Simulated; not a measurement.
An input:

```yaml
crystal:
  lattice:
    - [2.3585104281, 0.0, 0.0]
    - [0.0, 2.3585104281, 0.0]
    - [0.0, 0.0, 2.3585104281]
  atoms:
    - { symbol: Co, position: [0.0, 0.0, 0.0], spin: 1.933 }
hamiltonian:
  xc: revpbe
  pseudopotentials:
    kind: paw
    paw:
      Co: "pseudopotentials/Co.paw"
basis:
  ecutwfc: 420
  fft_grid_basis: typed
kpoints:
  mp_grid: { grid: [15, 15, 15], shift: [0, 0, 0] }
magnetization:
  spin_polarized: true
scf:
  occupations: { method: fermi_dirac, width: 0.05 }
  lower_state_search: "off"
output:
  stress: true
  write_density: true
  write_potential: true
  elf: true
  volumetric_format: npy
```

Output

```
Engine: dft, aarch64-unknown-linux-gnu
Pseudopotentials: kind: paw
Pseudopotential: Co, paw, valence charge 17, recommended cutoff 420 eV (normal) 
Functional definition: revPBE
  parameter kappa = 1.245
  parameter beta = 0.06672455060314922
  exchange = pbe_x(kappa = kappa, mu = beta*pi^2/3)
  correlation = pbe_c(beta = beta)
Crystal: 1 atoms, lattice volume = 13.119 Å³
Basis set: ecut = 420 eV, 251 PW (Γ)
Bands: 14, of which v1, the nominal top of the filled ones, is band 9 counted from 1 (8 counted from 0)
Symmetry: 48 space group operations
Space group: Pm-3m (ITA 221), of the structure as read, at distance tolerance 2.4e-5 Å
Magnetic group: BNS 221.92 (UNI 1594), of the structure as read, at distance tolerance 2.4e-5 Å
k-points: 120 of 3375
Non-local potential: Co, projectors of the file, l = 0: 3, l = 1: 2, l = 2: 3, l = 3: 1
PAW form: soft (Blöchl's): semilocal exchange-correlation on the pseudo side does not see the compensation charge
PAW frozen core: Co, regenerated for the run's functional, and the local potential with it (the file was generated under x = pbe(κ = 0.804, μ = 0.2195149727645171), c = pbe(β = 0.06672455060314922))
PAW one-centre angular grid: Co, 590 points (default); XC on 64 Gauss nodes
Initial density: superposition of atomic densities (chi_scale 0.1, normalization cell)
Starting moments: Σ|m| = 1.933 μB on 1 of 1 site
Initial wavefunctions: pseudopotential atomic-orbital guess
Functional: x = revpbe(κ = 1.245, μ = 0.2195149727645171), c = pbe(β = 0.06672455060314922)
iter 1 solved again at ethr=7.60e-4 eV; its pass at ethr=3.10e-3 eV (dr2=1.29e-1 eV) is discarded
SCF iter   1: F=—  HF=-5128.775708 eV  |F-HF|=—  |Δ(HF+E_count)|=         —  Δρ=4.43e-2 (↑4.43e-2 ↓2.82e-2)  dr2=1.29e-1  dr2_m=1.25e-1  M=1.844 μB ∫|m|=1.854 μB  β_m=1.00  ethr=7.60e-4  ⟨swp⟩=1.0  Hψ=22136  notcnv=0
SCF iter   2: F=—  HF=-5128.794448 eV  |F-HF|=—  |Δ(HF+E_count)|=   1.87e-2  Δρ=1.51e-2 (↑1.20e-2 ↓1.51e-2)  dr2=1.97e-2  dr2_m=1.14e-2  M=1.846 μB ∫|m|=1.900 μB  β_m=1.00  ethr=7.60e-4  ⟨swp⟩=2.8  Hψ=5851  notcnv=0
SCF iter   3: F=—  HF=-5128.820192 eV  |F-HF|=—  |Δ(HF+E_count)|=   2.57e-2  Δρ=8.61e-3 (↑7.11e-3 ↓8.61e-3)  dr2=8.47e-3  dr2_m=1.85e-3  M=1.856 μB ∫|m|=1.929 μB  β_m=1.00  ethr=1.16e-4  ⟨swp⟩=2.0  Hψ=5027  notcnv=0  defer=19
SCF iter   4: F=—  HF=-5128.844691 eV  |F-HF|=—  |Δ(HF+E_count)|=   2.45e-2  Δρ=3.31e-3 (↑3.31e-3 ↓1.67e-3)  dr2=1.83e-4  dr2_m=6.94e-4  M=1.867 μB ∫|m|=1.946 μB  β_m=1.00  ethr=4.98e-5  ⟨swp⟩=2.5  Hψ=6349  notcnv=0  defer=20
SCF iter   5: F=—  HF=-5128.861548 eV  |F-HF|=—  |Δ(HF+E_count)|=   1.69e-2  Δρ=2.02e-3 (↑1.46e-3 ↓2.02e-3)  dr2=6.00e-5  dr2_m=3.28e-4  M=1.875 μB ∫|m|=1.959 μB  β_m=1.00  ethr=1.08e-6  ⟨swp⟩=2.0  Hψ=5279  notcnv=0  defer=20
SCF iter   6: F=—  HF=-5128.871541 eV  |F-HF|=—  |Δ(HF+E_count)|=   9.99e-3  Δρ=2.02e-3 (↑1.01e-3 ↓2.02e-3)  dr2=2.25e-4  dr2_m=1.60e-4  M=1.882 μB ∫|m|=1.968 μB  β_m=0.30  ethr=3.53e-7  ⟨swp⟩=2.0  Hψ=5571  notcnv=0  defer=20
Mixer restart at iter 6: flushing history
spin-set hold released at iteration 6 (site moments contracting): the magnetisation degrees of freedom join the quasi-Newton model from the next iteration; the mixer history was flushed
SCF iter   7: F=—  HF=-5128.878110 eV  |F-HF|=—  |Δ(HF+E_count)|=   6.57e-3  Δρ=1.81e-3 (↑1.72e-3 ↓1.81e-3)  dr2=7.37e-5  dr2_m=2.78e-4  M=1.886 μB ∫|m|=1.973 μB  β_m=0.65  ethr=3.53e-7  ⟨swp⟩=2.0  Hψ=5798  notcnv=0  defer=20
SCF iter   8: F=—  HF=-5128.886583 eV  |F-HF|=—  |Δ(HF+E_count)|=   8.47e-3  Δρ=6.66e-3 (↑2.07e-3 ↓6.66e-3)  dr2=5.38e-3  dr2_m=7.48e-4  M=1.910 μB ∫|m|=1.999 μB  β_m=0.52  ethr=3.53e-7  ⟨swp⟩=2.7  Hψ=6793  notcnv=0  defer=23
SCF iter   9: F=—  HF=-5128.885544 eV  |F-HF|=—  |Δ(HF+E_count)|=   1.04e-3  Δρ=1.56e-3 (↑1.56e-3 ↓1.24e-3)  dr2=1.42e-5  dr2_m=2.28e-4  M=1.903 μB ∫|m|=1.994 μB  β_m=0.74  ethr=3.53e-7  ⟨swp⟩=2.4  Hψ=7043  notcnv=0  defer=39
SCF iter  10: F=—  HF=-5128.885634 eV  |F-HF|=—  |Δ(HF+E_count)|=   8.93e-5  Δρ=2.98e-4 (↑2.98e-4 ↓3.93e-5)  dr2=7.30e-6  dr2_m=2.46e-6  M=1.906 μB ∫|m|=1.997 μB  β_m=0.87  ethr=8.36e-8  ⟨swp⟩=2.0  Hψ=5507  notcnv=0  defer=39
SCF iter  11: F=—  HF=-5128.885634 eV  |F-HF|=—  |Δ(HF+E_count)|=   1.62e-7  Δρ=5.75e-5 (↑5.29e-5 ↓5.75e-5)  dr2=8.31e-7  dr2_m=2.05e-8  M=1.906 μB ∫|m|=1.997 μB  β_m=0.93  ethr=4.29e-8  ⟨swp⟩=1.5  Hψ=3962  notcnv=0  defer=39
SCF iter  12: F=-5128.885633 eV  HF=-5128.885633 eV  |F-HF|=8.73e-11  |Δ(HF+E_count)|=   1.26e-7  Δρ=4.13e-6 (↑1.35e-6 ↓4.13e-6)  dr2=9.24e-10  dr2_m=5.18e-10  M=1.906 μB ∫|m|=1.997 μB  ethr=5.88e-10  ⟨swp⟩=6.8  Hψ=18656  notcnv=0
SCF 1 converged in 12 iterations: F = -5128.885633 eV  dr2 = 9.24e-10
SCF converged after 12 iterations
Magnetization: 1.9061 μB (9.4530 up, 7.5470 down)
Absolute magnetization: 1.9971 μB (∫|ρ↑−ρ↓|, with the PAW one-centre terms)
Spin contamination: 0.0261 ħ² per cell (⟨S²⟩ above its minimum at these occupations)
Per-site moments (μB) at R_I (Å): [(1.9319177434924226, 0.9728855515912499)]
Free energy (F): -5128.885633 eV
Harris-Foulkes:  -5128.885633 eV  (|F-HF|=8.73e-11)
Internal energy: -5128.872623 eV  (E = F + TS)
E sigma→0 (E₀):  -5128.879128 eV
Entropy (-TS):   -0.013010 eV (-13.010 meV/atom)
Fermi energy:    15.184274 eV
--- Per-component energies (eV) ---
  E_band       = -306.358909
  E_kinetic    = 451.843363
  E_local      = -3192.286981  (includes V_loc(G=0)·N_el)
  E_nonlocal   = 457.377092
  E_hartree    = 1336.399980
  E_xc         = -157.674596
  E_vxc        = -203.106463  (∫ρ·V_xc dr)
  E_paw        = -1521.349488  (= ΣΔE_a)
  E_vpaw       = -492.987987  (= ΣTr[D̂ρ^β])
  E_aug_tail   = 0.000056  (compensation charges beyond the density's cutoff)
  E_ewald      = -2503.149096
  E_core_change = -0.032954  (= ΣΔE_core)
  E_smearing   = -0.013010  (= −TS)
  E_closure    = 0.000000  (closes the sum)
  Σ components = -5128.885633   (vs F -5128.885633, Δ=0.00e0)
--- Stress (GPa, compression-positive) ---
        0.042998       0.000000       0.000000
        0.000000       0.042998       0.000000
        0.000000       0.000000       0.042998
  P = ⅓ Tr σ = 0.0430 GPa (0.430 kbar)
--- Band table (eV; the first three rows and the last of 240) ---
  k-point 0 ↑: bands = ["-81.2983", "-44.3518", "-44.3518", "-44.3518", "6.9796", "10.8710", "10.8710", "13.9005", "13.9005", "13.9005", "33.5317", "33.5317", "33.5317", "37.2660"]
  k-point 1 ↑: bands = ["-81.2968", "-44.3645", "-44.3508", "-44.3508", "7.1088", "10.8891", "10.9336", "13.8507", "13.8507", "13.9045", "31.9159", "33.7039", "33.7039", "37.2882"]
  k-point 2 ↑: bands = ["-81.2924", "-44.4003", "-44.3478", "-44.3478", "7.4873", "10.9406", "11.1175", "13.7123", "13.7123", "13.9159", "29.2601", "34.2097", "34.2097", "37.3550"]
  k-point 119 ↓: bands = ["-78.8813", "-42.3188", "-42.3185", "-42.3185", "12.8013", "12.8586", "12.8586", "16.7866", "16.7866", "25.9065", "26.6763", "26.6763", "27.6951", "32.0393"]
```

The revPBE equation of state behind this needed 2.6 s on 2 threads of Arm Neoverse V1. The host was shared with other jobs. The program was a development build.
